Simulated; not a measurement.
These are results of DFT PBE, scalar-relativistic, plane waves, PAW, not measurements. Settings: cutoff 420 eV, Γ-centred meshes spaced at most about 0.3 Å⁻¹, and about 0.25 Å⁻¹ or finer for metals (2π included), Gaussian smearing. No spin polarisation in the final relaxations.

All energies are static (0 K, no zero-point motion). All come from trial cells, and lower structures may exist.

Problem. Which of these relaxed structures of La₂MoF is the lowest in energy?
1.

```xyz
4
Lattice="3.5805 0.0000 0.0000 -1.7903 3.1008 0.0000 0.0000 0.0000 8.1133" Properties=species:S:1:pos:R:3 pbc="T T T"
La    0.0000    2.0672    2.1577
La    1.7903    1.0336    5.9556
Mo    0.0000    0.0000    0.0000
F     0.0000    0.0000    4.0567
```

2.

```xyz
4
Lattice="3.4035 0.0000 0.0000 0.0000 3.4035 0.0000 0.0000 0.0000 7.7865" Properties=species:S:1:pos:R:3 pbc="T T T"
La    1.7017    1.7017    2.0009
La    1.7017    1.7017    5.7856
Mo    0.0000    0.0000    3.8932
F     0.0000    0.0000    0.0000
```

3.

```xyz
4
Lattice="5.1559 0.0000 0.0000 0.0000 5.1559 0.0000 0.0000 0.0000 3.3207" Properties=species:S:1:pos:R:3 pbc="T T T"
La    0.0000    2.5780    1.6604
La    2.5780    0.0000    1.6604
Mo    0.0000    0.0000    0.0000
F     2.5780    2.5780    0.0000
```

Solution. 1. It has space group P-3m1 (No. 164); the next, 2, with space group P4/mmm (No. 123), lies 46 meV/atom higher. Counting La or Mo atoms around F (for each partner element, those within 1.25 times its shortest distance or 1.15 times the sum of covalent radii, where it is the nearest in units of that sum or under 1.3; the shortest distance is added where it is long for a bond), the lowest has F 6 and the next has F 8 from 3.1 Å.

In P-3m1, P4/mmm at 22.5 Å³/atom, P4/mmm at 22.1 Å³/atom an odd number of electrons in the primitive cell allows no gap without spin; a larger cell or a magnetic state could open one. Cells relaxed within their symmetry can be saddle points. Some candidate types were left out of the draw beforehand, so a known form may be missing.

Timing: 3 of the runs behind this (PBE cell relaxation; inputs of 4 atoms) took 1.8 to 2.5 min of wall time each, on one thread of Arm Neoverse V1. Launch command: `dft run input.yaml --threads 1 --pin off --max-ram 2560MiB --backend cpu --events-out ev --progress --plain --runs-dir out`. The hosts were shared, and the program was a development build.
